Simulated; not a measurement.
**SbRu (CsCl type): how the settings move a single-point run**

Aim: see which settings change the result for SbRu (CsCl type), by how much, and at what cost.

Program: an electronic-structure code. Level of theory: reference: DFT, PBE, PAW with the program's default frozen-core files, scalar-relativistic. These are calculated values, not measurements.

## (1) Starting point

Symmetry: Pm-3m, No. 221, cubic system. The conventional cell has a = 2.990 Å, b = 2.990 Å, c = 2.990 Å, α = 90.00°, β = 90.00°, γ = 90.00°. Ru (site symmetry m-3m) is surrounded by 8 Sb at 2.59 Å. Sb (site symmetry m-3m) is surrounded by 8 Ru at 2.59 Å.

As a file:

```xyz
2
Lattice="2.9895 0.0000 0.0000 0.0000 2.9895 0.0000 0.0000 0.0000 2.9895" Properties=species:S:1:pos:R:3 pbc="T T T"
Ru    0.0000    0.0000    0.0000
Sb    1.4948    1.4948    1.4948
```

## (2) The reference run

File input.yaml:

```yaml
crystal:
  lattice:
    - [2.9895120729, 0.0, 0.0]
    - [0.0, 2.9895120729, 0.0]
    - [0.0, 0.0, 2.9895120729]
  atoms:
    - { symbol: Ru, position: [0.0, 0.0, 0.0] }
    - { symbol: Sb, position: [0.5, 0.5, 0.5] }
kpoints:
  mp_grid: { grid: [12, 12, 12] }
scf:
  occupations: { method: fermi_dirac, width: 0.1 }
hamiltonian:
  xc: pbe
  pseudopotentials: { kind: paw }
output:
  forces: true
  stress: true
  eigenvalues: true
  populations: true
```

Launch:

```sh
dft run input.yaml --threads 1 --pin off --max-ram 2048MiB --backend cpu --events-out ev --progress --plain --runs-dir out
```

The main lines of its log:

```text
[...]
Basis set: ecut = 420 eV, 485 PW (Γ), exchange–correlation on 40×40×40 points (8 copies of the dense FFT grid, shifted against one another)
[...]
k-points: 84 of 1728
[...]
SCF iter   1: F=—  HF=-12361.144162 eV  |F-HF|=—  |Δ(HF+E_count)|=         —  Δρ=1.91e-2  dr2=1.32e-1  ethr=1.77e-3  ⟨swp⟩=5.1  Hψ=8203  notcnv=0
preconditioner: auto → none  [metal: Δε(μ)=0.001 eV  Ē_g=21.473 eV  σ=0.100 eV  W_gap=0.00  n_scr=6 (ndim 8)  ℏωp=34.5 eV  f_vac=0.000  D(μ)=2.35/eV (n_scr^D=26)  sad-step TF]
SCF iter   2: F=—  HF=-12361.127483 eV  |F-HF|=—  |Δ(HF+E_count)|=   1.67e-2  Δρ=1.25e-2  dr2=6.28e-2  ethr=4.26e-4  ⟨swp⟩=1.0  Hψ=2352  notcnv=0
[...]
SCF iter   5: F=—  HF=-12361.114789 eV  |F-HF|=—  |Δ(HF+E_count)|=   4.53e-5  Δρ=7.38e-5  dr2=1.20e-6  ethr=7.11e-8  ⟨swp⟩=2.0  Hψ=2649  notcnv=0
SCF iter   6: F=-12361.114789 eV  HF=-12361.114789 eV  |F-HF|=1.24e-8  |Δ(HF+E_count)|=   1.47e-7  Δρ=1.27e-5  dr2=2.10e-8  ethr=3.23e-10  ⟨swp⟩=5.8  Hψ=7761  notcnv=0
[...]
SCF converged after 6 iterations
Free energy (F): -12361.114789 eV
[...]
E sigma→0 (E₀):  -12361.079035 eV
[...]
Fermi energy:    26.162120 eV
[...]
  P = ⅓ Tr σ = 86.3100 GPa (863.100 kbar)
[...]
```

Wall time 4.5 s (1 thread of Arm Neoverse N1, shared host); peak memory 0.33 GiB.

## (3) Changed: mp_grid.grid [10, 10, 10]

input.yaml: that of step 2 with these lines changed.

```diff
@@ -9,3 +9,3 @@
 kpoints:
-  mp_grid: { grid: [12, 12, 12] }
+  mp_grid: { grid: [10, 10, 10] }
 scf:
```

Launch:

```sh
dft run input.yaml --threads 1 --pin off --max-ram 2048MiB --backend cpu --events-out ev --progress --plain --runs-dir out
```

The program printed, shortened:

```text
[...]
Pseudopotentials: kind: paw
Pseudopotential: Ru, paw, valence charge 16, recommended cutoff 420 eV (normal)
Pseudopotential: Sb, paw, valence charge 15, recommended cutoff 420 eV (normal)
Functional definition: PBE
[...]
Crystal: 2 atoms, lattice volume = 26.718 Å³
Basis set: ecut = 420 eV, 485 PW (Γ), exchange–correlation on 40×40×40 points (8 copies of the dense FFT grid, shifted against one another)
Bands: 20, of which v1, the nominal top of the filled ones, is band 16 counted from 1 (15 counted from 0)
Symmetry: 48 space group operations
Space group: Pm-3m (ITA 221), of the structure as read, at distance tolerance 3.0e-5 Å
k-points: 56 of 1000
[...]
SCF iter   1: F=—  HF=-12361.149284 eV  |F-HF|=—  |Δ(HF+E_count)|=         —  Δρ=1.94e-2  dr2=1.36e-1  ethr=1.77e-3  ⟨swp⟩=5.1  Hψ=5550  notcnv=0
[...]
SCF iter   6: F=-12361.118346 eV  HF=-12361.118346 eV  |F-HF|=7.32e-9  |Δ(HF+E_count)|=   1.34e-7  Δρ=1.18e-5  dr2=1.68e-8  ethr=3.23e-10  ⟨swp⟩=5.9  Hψ=5211  notcnv=0
[...]
SCF converged after 6 iterations
Free energy (F): -12361.118346 eV
[...]
E sigma→0 (E₀):  -12361.084412 eV
Entropy (-TS):   -0.067867 eV (-33.933 meV/atom)
Fermi energy:    26.145924 eV
[...]
--- Forces (eV/Å), atoms counted from 1 ---
  atom   1  Ru    -0.00000000     0.00000000     0.00000000
  atom   2  Sb     0.00000000     0.00000000     0.00000000
[...]
--- Stress (GPa, compression-positive) ---
       86.446583       0.000000       0.000000
       -0.000000      86.446583      -0.000000
        0.000000      -0.000000      86.446583
  P = ⅓ Tr σ = 86.4466 GPa (864.466 kbar)
--- Band table (eV; the first three rows and the last of 56) ---
  k-point 0: bands = ["-46.9663", "-17.0380", "-17.0380", "-17.0380", "-4.3805", "-4.3805", "-4.1182", "-4.1182", "-4.1182", "9.8920", "20.5386", "20.5386", "24.4823", "24.4823", "24.4823", "26.9577", "26.9577", "26.9577", "35.8571", "36.1052"]
[...]
--- Löwdin populations: 2 sites ---
  site symbol       q [e]
     0     Ru     16.3383
     1     Sb     14.4635
  spilling = 0.006392 (of n_electrons = 31.000000)
```

Wall time 3.2 s (1 thread of Arm Neoverse N1, shared host); peak memory 0.3 GiB.

Changing the k-point mesh moves the energy by -1.8 meV/atom. Sampling errors of the energy have no fixed sign.

## (4) Changing settings: scf.algorithm direct_min

input.yaml: that of step 2 with these lines changed.

```diff
@@ -12,2 +12,3 @@
   occupations: { method: fermi_dirac, width: 0.1 }
+  algorithm: direct_min
 hamiltonian:
```

Launch:

```sh
dft run input.yaml --threads 1 --pin off --max-ram 2048MiB --backend cpu --events-out ev --progress --plain --runs-dir out
```

The program printed, shortened:

```text
[...]
Pseudopotentials: kind: paw
Pseudopotential: Ru, paw, valence charge 16, recommended cutoff 420 eV (normal)
Pseudopotential: Sb, paw, valence charge 15, recommended cutoff 420 eV (normal)
Functional definition: PBE
[...]
Crystal: 2 atoms, lattice volume = 26.718 Å³
Basis set: ecut = 420 eV, 485 PW (Γ), exchange–correlation on 40×40×40 points (8 copies of the dense FFT grid, shifted against one another)
Bands: 20, of which v1, the nominal top of the filled ones, is band 16 counted from 1 (15 counted from 0)
Symmetry: 48 space group operations
Space group: Pm-3m (ITA 221), of the structure as read, at distance tolerance 3.0e-5 Å
k-points: 84 of 1728
[...]
SCF iter   1: F=—  HF=-12361.143639 eV  |F-HF|=—  |Δ(HF+E_count)|=         —  Δρ=1.91e-2  dr2=1.33e-1  ethr=1.77e-3  ⟨swp⟩=7.1  Hψ=6979  notcnv=0
[...]
Free energy (F): -12361.114789 eV
[...]
E sigma→0 (E₀):  -12361.079035 eV
Entropy (-TS):   -0.071508 eV (-35.754 meV/atom)
Fermi energy:    26.162092 eV
[...]
--- Forces (eV/Å), atoms counted from 1 ---
  atom   1  Ru    -0.00000000     0.00000000    -0.00000000
  atom   2  Sb     0.00000000     0.00000000    -0.00000000
[...]
--- Stress (GPa, compression-positive) ---
       86.309690      -0.000000       0.000000
       -0.000000      86.309690       0.000000
        0.000000      -0.000000      86.309690
  P = ⅓ Tr σ = 86.3097 GPa (863.097 kbar)
--- Band table (eV; the first three rows and the last of 84) ---
  k-point 0: bands = ["-46.9519", "-17.0246", "-17.0246", "-17.0246", "-4.3897", "-4.3897", "-4.1276", "-4.1276", "-4.1276", "9.8897", "20.5458", "20.5458", "24.4915", "24.4915", "24.4915", "26.9554", "26.9554", "26.9554", "35.8579", "36.1060"]
[...]
--- Löwdin populations: 2 sites ---
  site symbol       q [e]
     0     Ru     16.3422
     1     Sb     14.4618
  spilling = 0.006323 (of n_electrons = 31.000000)
```

Wall time 15 s (1 thread of Arm Neoverse N1, shared host); peak memory 0.38 GiB.

Energy and cycle count are those of the reference, so the change (solver) left the result and the number of cycles as they were. Cost: 15 s against 4.5 s.

## (5) Side by side

```csv
run,ending,energy change,pressure (GPa),gap (eV),force (eV/Å),cycles,time
reference,converged,0,86.3,0.00,0.00,6,4.5 s
"1: mp_grid.grid [10, 10, 10]",converged,-1.8 meV/atom,86.4,0.00,0.00,6,3.2 s
2: scf.algorithm direct_min,converged,0.0 meV/atom,86.3,0.00,0.00,6,15 s
```

Residual by cycle in the longest SCF loop of each run; runs are numbered as in the table. The quantity is the density residual dr2, in eV.

```csv
cycle,reference,run 1,run 2
1,0.132,0.136,0.133
2,0.0628,0.0647,0.0187
3,4.4e-4,5.3e-4,1.7e-4
4,2.2e-5,2.1e-5,9.4e-7
5,1.2e-6,1.2e-6,7.0e-8
6,2.1e-8,1.7e-8,2.0e-9
```

**Reading.** Of the converged runs whose energies compare with the reference's, «mp_grid.grid [10, 10, 10]» moves the energy most (-1.8 meV/atom) and «scf.algorithm direct_min» least (0.0 meV/atom). Of the variants the dearest is «scf.algorithm direct_min» (15 s), the cheapest «mp_grid.grid [10, 10, 10]» (3.2 s), on a shared host. The structure is not at rest: the sound run finds 86 GPa, so these are no properties of the relaxed crystal. The reference has no spin polarisation; with Ru present, a magnetic state may lie lower.
